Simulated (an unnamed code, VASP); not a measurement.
**One calculation of AlN, two programs**

```
Al N
1.0
     3.12143    0.00000    0.00000
    -1.56072    2.70324    0.00000
     0.00000    0.00000   17.50000
Al N
2 2
Cartesian
  0.0000 1.8022 4.5000
  1.0405 1.8022 9.8000
  1.5607 0.9011 4.5000
  2.6012 0.9011 9.8000
```

Alike in both runs: task single point; functional PBE; dispersion D3(BJ); k mesh 9 × 9 × 1; occupations gaussian, width 0.05 eV; no spin polarisation.

```csv
,VASP,unnamed code
version,VASP 6.6.1,unnamed code
potentials or method,"VASP PAW PBE potentials, release 64 (Al, N)","scalar-relativistic, plane waves, PAW"
plane-wave cutoff (eV),520,420
valence electrons in the cell,16,16
```

```csv
,VASP,unnamed code,unnamed code less VASP
gap on the k mesh at the Fermi level (eV),2.61,2.61,0.000
least direct gap on the mesh (eV),3.33,3.33,0.000
rms of the force components (eV/Å),0.014,0.014,+0.0001
```

How long it took:

- unnamed code: 1.7 s of wall time on 4 threads of an Arm Neoverse V2, started by `dft run input.yaml --threads 4 --pin off --max-ram 12288MiB --backend cpu --events-out ev --progress --plain --runs-dir out`.

Each run was timed once on a host shared with other jobs, which can slow it. A time includes anything else that the run computed. The unnamed code was a development build.
